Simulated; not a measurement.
## Ti2SnC: from a trial structure to a relaxed crystal

Method: DFT PBE, scalar-relativistic, plane waves, PAW. Cutoff 420 eV, Γ-centred k mesh, Gaussian smearing, no spin polarisation in the final step.

Ti2SnC was placed on the sites of a reported CaFeO2 cell (P4/mmm, No. 123), with Sn in place of Ca, C in place of Fe, Ti in place of O, at a guessed volume.

```yaml
crystal:
  lattice:
    - [4.05890, 0.00000, 0.00000]
    - [0.00000, 4.05890, 0.00000]
    - [0.00000, 0.00000, 3.49926]
  atoms:
    - { symbol: Ti, position: [0.50000, 0.00000, 0.00000] }
    - { symbol: Ti, position: [0.00000, 0.50000, 0.00000] }
    - { symbol: Sn, position: [0.50000, 0.50000, 0.50000] }
    - { symbol: C, position: [0.00000, 0.00000, 0.00000] }
```

Cell and atoms relax at zero pressure; the relaxation can't lower the symmetry of the start. After a coarse first stage the cell is made exact in the group found at 0.06 Å.

Formation energies are uncorrected and refer to the elements' standard structures at the same level.

Question: Which crystal results?

Answer: It keeps P4/mmm (No. 123). Conventional cell: a = 4.164 Å, c = 4.075 Å. Ti is coordinated by 2 C at 2.08 Å; Sn has 8 Ti at 2.91 Å; C is coordinated by 4 Ti at 2.08 Å.

```xyz
4
Lattice="4.1644 0.0000 0.0000 0.0000 4.1644 0.0000 0.0000 0.0000 4.0753" Properties=species:S:1:pos:R:3 pbc="T T T"
Ti    2.0822    0.0000    0.0000
Ti    0.0000    2.0822    0.0000
Sn    2.0822    2.0822    2.0377
C     0.0000    0.0000    0.0000
```

Question: What are its volume, energy, density and gap?

Answer: The volume per atom is 17.67 Å³. The density is 5.32 g/cm³, the energy over the elements is -0.07 eV/atom and the gap on the 12×12×12 mesh is 0 eV (a metal).

The final run used a 12×12×12 mesh on its 4-atom cell and 0.10 eV smearing. The k mesh leaves about 4 meV/atom of noise in metals. A structure relaxed within its symmetry needn't be a true minimum. The steps took roughly 4 core-minutes in all.